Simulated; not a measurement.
Stackings of close-packed layers of AgO (tetrahedral net, letters for double layers), each relaxed to a stress under 0.05 GPa; h and k mark layers whose two neighbours have the same or different letters; energies count from the stacking AB (P6_3mc).

The calculation used an electronic-structure code, DFT PBE, scalar-relativistic, plane waves, PAW.

Cutoff 420 eV, Gaussian smearing of 0.10 eV, energies at zero smearing, symmetry of each start kept, no spin polarisation.

```
          start atoms k mesh excess energy (meV/atom) spacing of like layers (Å) a (Å)
      ABC (kkk)      6  15×15×6                      10.3                       2.923  3.563
    ABCB (hkhk)      8  15×15×4                       7.1                       3.066  3.457
ABCACB (hkkhkk)     12  15×15×3                       8.8                       3.047  3.473
  ABACB (hhkkk)     10  15×15×4                       7.9                       3.056  3.466
```

Zero in every row: gap on the mesh (eV).

Spin polarisation was left out, and a magnetic state may lie lower.

Small energy differences in metals hang on the k mesh (about 10 mJ/m² or 1 to 2 meV/atom on the mesh of the relaxation).

Cost: 4 runs of about 26 core-minutes in all, on AMD EPYC 9R45 (Zen 5) (shared hosts).